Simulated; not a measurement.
## Two states of FeO

```xyz
4
Lattice="4.3430 2.1715 2.1715 2.1715 4.3430 2.1715 2.1715 2.1715 4.3430" Properties=species:S:1:pos:R:3 pbc="T T T"
Fe    0.0000    0.0000    0.0000
Fe    4.3430    4.3430    4.3430
O     2.1715    2.1715    2.1715
O     6.5145    6.5145    6.5145
```

The numbers come from plane-wave PAW DFT: PBE, with U_eff = 3.48 eV on Fe d (all-electron-ortho-atomic projectors), 420 eV, 7×7×7 (shifted by 0.5, 0.5, 0.5 steps) k points, fermi-dirac occupations (width 0.0937 eV). Nothing was relaxed.

State A: Fe1 down, Fe2 up (collinear spin). State B: Fe1 up, Fe2 up (collinear spin).

Compare the two self-consistent states.

State A is lower by 26.4 meV an atom at zero smearing.

```
state  free energy (meV/atom)  largest moment in a small sphere (μB)  net moment (μB/cell)  gap on mesh (eV)  pressure (GPa)  largest force (eV/Å)
    A                     0.0                                   3.42                  0.00              1.62             5.4                  0.29
    B                    26.4                                   3.48                  8.00              0.94             6.8                  0.33
```

Origin: a known structure type with other elements, at an estimated volume, so it need not be a known compound. Caveats: gaps of Fe, Co and Ni magnets come out low on these datasets; the state breaks the symmetry of the cell; an odd or shifted mesh can miss the band edges, so this level's true gap may be smaller.

Run times: of two timed runs behind this (inputs of 4 atoms), the shorter took 46 s of wall time and the longer 61 s, on one thread (processor not recorded). The program was a development build.
